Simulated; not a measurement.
Input

```yaml
crystal:
  lattice:
    - [2.2130377553, 0.0, 0.0]
    - [0.0, 2.2130377553, 0.0]
    - [0.0, 0.0, 2.2130377553]
  atoms:
    - { symbol: Fe, position: [0.0, 0.0, 0.0] }
hamiltonian:
  xc: lda
  pseudopotentials:
    kind: paw_fr
    paw:
      Fe: "pseudopotentials/Fe.paw"
basis:
  ecutwfc: 420
  fft_grid_basis: typed
kpoints:
  mp_grid: { grid: [14, 14, 14], shift: [0, 0, 0] }
magnetization:
  noncollinear: true
  spin_orbit: true
scf:
  occupations: { method: fermi_dirac, width: 0.1 }
```

and its output:

```
Warning: the record states the generating functional pbe (its physics header spells it `PBE`), which answers neither for hamiltonian.xc's functional nor for the lda family's — results may be inconsistent (PPs are generated against a specific XC)
Engine: dft, aarch64-unknown-linux-gnu
Pseudopotentials: kind: paw_fr
Pseudopotential: Fe, paw_fr, valence charge 16, recommended cutoff 420 eV (normal) 
Functional definition: SPW92
  exchange = slater_x
  correlation = pw_c
non-collinear run that drives no moment, with spin-orbit: no starting moment large enough to seed its density (crystal.atoms[].spin), no starting occupations that ask for one, no magnetisation constraint and no magnetic field, so the semilocal B_xc is pinned to zero
Crystal: 1 atoms, lattice volume = 10.838 Å³
Basis set: ecut = 420 eV, 203 PW (Γ)
Bands: 24, of which v1, the nominal top of the filled ones, is band 16 counted from 1 (15 counted from 0)
Symmetry: 48 space group operations + 48 with time reversal
Magnetic group: BNS 221.93 (UNI 1595), of the structure as read, at distance tolerance 2.2e-5 Å
k-points: 120 of 2744
Projection manifold: j_resolved (fully-relativistic pseudo-atomic orbitals)
Non-local potential: Fe, projectors of the file, l = 0: 3, l = 1: 4, l = 2: 6, l = 3: 2
PAW form: soft (Blöchl's): semilocal exchange-correlation on the pseudo side does not see the compensation charge
PAW frozen core: Fe, regenerated for the run's functional, and the local potential with it (the file was generated under x = pbe(κ = 0.804, μ = 0.2195149727645171), c = pbe(β = 0.06672455060314922))
PAW one-centre angular grid: Fe, 590 points (default); XC on 64 Gauss nodes
Initial density: superposition of atomic densities (chi_scale 0.1, normalization cell)
Initial wavefunctions: pseudopotential atomic-orbital guess
Functional: x = slater, c = lda
SCF iter   1: F=—  HF=-4419.342503 eV  |F-HF|=—  |Δ(HF+E_count)|=         —  Δρ=7.23e-2  dr2=2.35e-1  dr2_m=0.00e0 (ungated)  ethr=3.10e-3  |M|=0.00e0 ∫|m|=0.00e0 μB  |m|>n=0.0e0 m-floor=0.0e0 τ_xc=0.0e0  β_m=0.30  ⟨swp⟩=6.6  Hψ=7321  notcnv=0  defer=22
SCF iter   2: F=—  HF=-4419.273545 eV  |F-HF|=—  |Δ(HF+E_count)|=   6.90e-2  Δρ=3.87e-2  dr2=6.24e-2  dr2_m=0.00e0 (ungated)  ethr=1.47e-3  |M|=0.00e0 ∫|m|=0.00e0 μB  |m|>n=0.0e0 m-floor=0.0e0 τ_xc=0.0e0  β_m=0.46  ⟨swp⟩=2.0  Hψ=2242  notcnv=0  defer=96
SCF iter   3: F=—  HF=-4419.231158 eV  |F-HF|=—  |Δ(HF+E_count)|=   4.24e-2  Δρ=1.46e-2  dr2=1.01e-2  dr2_m=0.00e0 (ungated)  ethr=3.90e-4  |M|=0.00e0 ∫|m|=0.00e0 μB  |m|>n=0.0e0 m-floor=0.0e0 τ_xc=0.0e0  β_m=0.51  ⟨swp⟩=2.1  Hψ=1690  notcnv=0  defer=98
SCF iter   4: F=—  HF=-4419.226605 eV  |F-HF|=—  |Δ(HF+E_count)|=   4.55e-3  Δρ=4.11e-3  dr2=1.01e-3  dr2_m=0.00e0 (ungated)  ethr=6.32e-5  |M|=0.00e0 ∫|m|=0.00e0 μB  |m|>n=0.0e0 m-floor=0.0e0 τ_xc=0.0e0  β_m=0.72  ⟨swp⟩=2.0  Hψ=2460  notcnv=0  defer=98
SCF iter   5: F=—  HF=-4419.227053 eV  |F-HF|=—  |Δ(HF+E_count)|=   4.48e-4  Δρ=2.50e-4  dr2=3.27e-6  dr2_m=0.00e0 (ungated)  ethr=6.31e-6  |M|=0.00e0 ∫|m|=0.00e0 μB  |m|>n=0.0e0 m-floor=0.0e0 τ_xc=0.0e0  β_m=0.75  ⟨swp⟩=2.0  Hψ=1973  notcnv=0  defer=98
SCF iter   6: F=—  HF=-4419.227056 eV  |F-HF|=—  |Δ(HF+E_count)|=   2.68e-6  Δρ=4.92e-5  dr2=1.44e-7  dr2_m=0.00e0 (ungated)  ethr=2.04e-8  |M|=0.00e0 ∫|m|=0.00e0 μB  |m|>n=0.0e0 m-floor=0.0e0 τ_xc=0.0e0  β_m=0.85  ⟨swp⟩=2.0  Hψ=2462  notcnv=0  defer=98
SCF iter   7: F=-4419.227056 eV  HF=-4419.227056 eV  |F-HF|=3.18e-9  |Δ(HF+E_count)|=   1.75e-7  Δρ=1.08e-5  dr2=6.26e-9  dr2_m=0.00e0 (ungated)  ethr=6.25e-10  |M|=0.00e0 ∫|m|=0.00e0 μB  |m|>n=0.0e0 m-floor=0.0e0 τ_xc=0.0e0  ⟨swp⟩=2.8  Hψ=3168  notcnv=0
SCF 1 converged in 7 iterations: F = -4419.227056 eV  dr2 = 6.26e-9
SCF converged after 7 iterations
Magnetization: |M| = 0.0000 μB,  M = (+0.0000, +0.0000, +0.0000) μB
Absolute magnetization: 0.0000 μB (∫|m|)
  site 0: m = (+0.0000, +0.0000, +0.0000) μB, |m| = 0.0000 μB  (R = 0.91 Å)
Free energy (F): -4419.227056 eV
Harris-Foulkes:  -4419.227056 eV  (|F-HF|=3.18e-9)
Internal energy: -4419.155614 eV  (E = F + TS)
E sigma→0 (E₀):  -4419.191335 eV
Entropy (-TS):   -0.071441 eV (-71.441 meV/atom)
Fermi energy:    19.472424 eV
--- Per-component energies (eV) ---
  E_band       = -198.888467
  E_kinetic    = 358.165356
  E_local      = -2097.719119  (includes V_loc(G=0)·N_el)
  E_nonlocal   = 221.348870
  E_hartree    = 886.323599
  E_xc         = -118.355273
  E_vxc        = -153.193540  (∫ρ·V_xc dr)
  E_paw        = -1306.246336  (= ΣΔE_a)
  E_vpaw       = -300.133182  (= ΣTr[D̂ρ^β])
  E_aug_tail   = 0.000657  (compensation charges beyond the density's cutoff)
  E_ewald      = -2363.076702
  E_core_change = 0.403334  (= ΣΔE_core)
  E_smearing   = -0.071441  (= −TS)
  E_closure    = 0.000000  (closes the sum)
  Σ components = -4419.227056   (vs F -4419.227056, Δ=0.00e0)
```

Time and hardware: the run behind this took 2.3 s of wall time on 2 threads of Arm Neoverse V1. The host was shared, and the program was a development build.
